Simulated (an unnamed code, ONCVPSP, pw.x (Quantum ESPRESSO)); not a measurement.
From atom to crystal: ONCV potential for calcium

```json
{"Element": "calcium (Ca)", "Generator": "ONCVPSP 4.0.1.1 (patched build)", "Type": "optimised norm-conserving Vanderbilt (ONCV)", "Functional": "PBE", "Relativity": "scalar-relativistic", "Frozen core": "[Ne]", "Valence charge": "10", "Reference configuration": "3s2 3p6 4s2", "Partial waves": "3s+4s: rc 1.85 bohr, ncon 3, nbas 7, qcut 5.4 1/bohr, 2 projectors; 3p: rc 1.90 bohr, ncon 4, nbas 8, qcut 7 1/bohr, 2 projectors, debl 3.1 Ha; d scattering state at 0.39 Ha: rc 1.45 bohr, ncon 3, nbas 6, qcut 6 1/bohr, 1 projector; f scattering state at 0.34 Ha: rc 1.90 bohr, ncon 5, nbas 9, qcut 5.9 1/bohr, 2 projectors, debl 1.4 Ha", "Local potential": "polynomial inside 1.35 bohr (lpopt 5, dvloc0 1 Ha)", "Core correction": "Teter function fitted to the true core (icmod 2), fcfact 0.3"}
```

In the d channel the program set the typed energies aside and used 0.050 Ha.

Atomic tests: cutoffs needed: 15 Ha and 18 Ha (the cutoffs (Ha) at which the residual kinetic energy of the hardest occupied pseudo-wave falls to 1 and 0.1 mHa per electron); ghost test: no bound ghost flagged; no localised positive-energy state flagged; largest excitation error: -3.0 meV (all-electron minus pseudo) for 3s2 3p6 4s0, out of 4 test configurations.

Crystal test: fcc Ca in pw.x 7.5, no spin, 10³ k-points, Fermi–Dirac smearing 0.01 Ry, cutoffs 50/200 Ry. The lattice is a test structure that the element need not adopt, and mesh and smearing are coarse.

pw.x input:

```
&control
  calculation='scf', prefix='x', pseudo_dir='./', outdir='./tmp', tstress=.true., disk_io='none'
/
&system
  ibrav=0, nat=1, ntyp=1, ecutwfc=50, ecutrho=200, nbnd=12,
  occupations='smearing', smearing='fd', degauss=0.01
/
&electrons
  conv_thr=1e-09, mixing_beta=0.4, electron_maxstep=70
/
ATOMIC_SPECIES
Ca 1.0 Ca.UPF
CELL_PARAMETERS angstrom
  0.00000000 2.76486714 2.76486714
  2.76486714 0.00000000 2.76486714
  2.76486714 2.76486714 0.00000000
ATOMIC_POSITIONS crystal
Ca 0.0000 0.0000 0.0000
K_POINTS automatic
10 10 10 0 0 0
```

```bash
pw.x < Ca.scf.in > Ca.scf.out
```

Task: How does the run end?

Result: It converges; the pressure is 0.10 GPa against -0.01 GPa from all-electron LAPW. The free energy does not fall steadily as the cutoff rises, most likely since the density grid, which shrinks with it, is too coarse for the model core; the lower cutoffs are not converged. The log shows:

```
     using ibrav=0 with symmetry is DISCOURAGED, use correct ibrav instead
     lattice parameter (alat)  =       7.3890  a.u.
     unit-cell volume          =     285.2656 (a.u.)^3
     number of electrons       =        10.00
     number of Kohn-Sham states=           12
     kinetic-energy cutoff     =      50.0000  Ry
     charge density cutoff     =     200.0000  Ry
     scf convergence threshold =      1.0E-09
     Exchange-correlation= PBE
     number of k points=    47  Fermi-Dirac smearing, width (Ry)=  0.0100
     iteration #  1     ecut=    50.00 Ry     beta= 0.40
     total energy              =     -80.33047612 Ry
     estimated scf accuracy    <       0.00138226 Ry
     iteration #  2     ecut=    50.00 Ry     beta= 0.40
     total energy              =     -80.33065308 Ry
     estimated scf accuracy    <       0.00047506 Ry
     iteration #  3     ecut=    50.00 Ry     beta= 0.40
     total energy              =     -80.33067456 Ry
     estimated scf accuracy    <       0.00001311 Ry
     iteration #  4     ecut=    50.00 Ry     beta= 0.40
     total energy              =     -80.33067605 Ry
     estimated scf accuracy    <       0.00000017 Ry
     iteration #  5     ecut=    50.00 Ry     beta= 0.40
     total energy              =     -80.33067607 Ry
     estimated scf accuracy    <       0.00000005 Ry
     iteration #  6     ecut=    50.00 Ry     beta= 0.40
     the Fermi energy is     4.9829 ev
!    total energy              =     -80.33067608 Ry
     estimated scf accuracy    <          4.1E-10 Ry
     smearing contrib. (-TS)   =      -0.00521893 Ry
     The total energy is F=E-TS. E is the sum of the following terms:
     one-electron contribution =     -39.65391398 Ry
     hartree contribution      =      20.36899983 Ry
     xc contribution           =     -17.16493516 Ry
     ewald contribution        =     -43.87560784 Ry
     convergence has been achieved in   6 iterations
          total   stress  (Ry/bohr**3)                   (kbar)     P=        0.95
     Message from routine punch:
     Nothing written, as per user request (disk_io='none')
```

Timing: one of the runs behind this, made with ONCVPSP, took 5.8 s on one thread of Arm Neoverse N1. The command was `oncvpsp.x < Ca.dat > Ca.out`. The machine was shared with other jobs.
